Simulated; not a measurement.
**F started in the widest void in wurtzite ZnO, 97 atoms, charge −1**

All numbers come from an electronic-structure code (PAW, plane waves, no spin–orbit coupling) at the single k point (¼, ¼, ¼) without its symmetry partners. The atoms were relaxed with PBEsol in a fixed cell; other functionals are single points on those atoms unless said otherwise. The valence top and gap of the host come from its small cell on a dense mesh, with the band extrema sought between the mesh points, lined up by the mean potential, PBEsol gap 0.70 eV, HSE06 gap 2.53 eV. The charge correction uses an assumed dielectric constant of 8.3.

Cell: a = 9.690 Å, b = 11.189 Å, c = 10.429 Å, α = 90.00°, β = 90.00°, γ = 90.00°.

Nearest atoms after relaxation, from the placed atom (for vacancies from the middle of the vacant sites): Zn at 2.02 Å, Zn at 2.03 Å, Zn at 2.03 Å, O at 2.37 Å, O at 2.37 Å, O at 2.37 Å, Zn at 2.48 Å, Zn at 2.49 Å.

Chemical potentials μ are those of reference phases of the elements at zero temperature by the same functional (the usual solids, diamond for C, grey Sn, and the molecules H2, N2, O2, F2, Cl2, Br2 and S8).

```tsv
functional	E(defect) − E(host) − Σ nμ + q·E_VBM (eV)	monopole (eV)	alignment (eV)	formation energy at E_F = VBM (eV)	moment (μB)	wall time, shared host
PBEsol	0.14	0.24	-0.06	0.32	0 (no spin)	8.2 s on NVIDIA GB300 (relaxation)
HSE06	1.39	0.24	-0.05	1.58	0 (no spin)	56 s on NVIDIA GB300
```

HSE06 one-electron levels near the gap (the ten most localised at most), from the host's valence top, not corrected for the charge's images:

| level (eV) | spin | filling | atoms sharing it | element of the atom with most weight |
| --- | --- | --- | --- | --- |
| -0.24 | both | 2.00 | 39.9 | spread |
| -0.14 | both | 2.00 | 62.1 | spread |
| -0.08 | both | 2.00 | 67.0 | spread |

All elements are taken at their own reference at once; growth conditions shift these energies, within the limits that competing phases set.

One k point and a cell of this size can leave errors of several tenths of an eV in such numbers.
